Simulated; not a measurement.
## Relaxing Li3Si2

Level of theory: DFT PBE, scalar-relativistic, plane waves, PAW. Cutoff 420 eV, Γ-centred k mesh, Gaussian smearing, no spin polarisation in the final step.

Li3Si2 was placed on the sites of a reported Mg3P2 cell (Pn-3m, No. 224), with Si in place of P, Li in place of Mg, at a guessed volume.

```
Li Si
1.0
     5.33388    0.00000    0.00000
     0.00000    5.33388    0.00000
     0.00000    0.00000    5.33388
Li Si
6 4
Direct
  0.00000 0.50000 0.50000
  0.00000 0.50000 0.00000
  0.50000 0.00000 0.50000
  0.00000 0.00000 0.50000
  0.50000 0.00000 0.00000
  0.50000 0.50000 0.00000
  0.25000 0.25000 0.25000
  0.25000 0.75000 0.75000
  0.75000 0.75000 0.25000
  0.75000 0.25000 0.75000
```

Steps on the 4×4×4 mesh (10 atoms). 5 of 5 steps are shown, and the free energy counts from the last. Trial steps that were taken back and renewals of the plane-wave basis can be among the rows.

| step | ΔF (meV/atom) | V (Å³/atom) | P (GPa) |
| --- | --- | --- | --- |
| 1 | 194.6 | 15.18 | 13.93 |
| 2 | 55.1 | 17.54 | 5.84 |
| 3 | 6.8 | 19.74 | 1.55 |
| 4 | 1.6 | 20.69 | 0.27 |
| 5 | 0.0 | 20.69 | 0.36 |

A final relaxation ran on a 6×6×6 mesh. The relaxed crystal, Pn-3m (No. 224):

```
Li Si
1.0
     5.94378    0.00000    0.00000
     0.00000    5.94378    0.00000
     0.00000    0.00000    5.94378
Li Si
6 4
Direct
  0.00000 0.50000 0.50000
  0.00000 0.50000 0.00000
  0.50000 0.00000 0.50000
  0.00000 0.00000 0.50000
  0.50000 0.00000 0.00000
  0.50000 0.50000 0.00000
  0.25000 0.25000 0.25000
  0.25000 0.75000 0.75000
  0.75000 0.75000 0.25000
  0.75000 0.25000 0.75000
```

```
Volume per atom          : 21.00 Å³
Density                  : 1.22 g/cm³
Energy over the elements : 0.53 eV/atom
Gap on the 6×6×6 mesh    : 0 eV (a metal)
```

Energies over the elements count from the elements' standard structures at the same level, with no empirical corrections.

The final run used a 6×6×6 mesh on its 10-atom cell and 0.10 eV smearing. For metals, differences of a few meV/atom aren't resolved.

A structure relaxed within its symmetry needn't be a true minimum.

Cost: 3 runs of about 1 core-minutes in all, on Arm Neoverse V1 (shared hosts).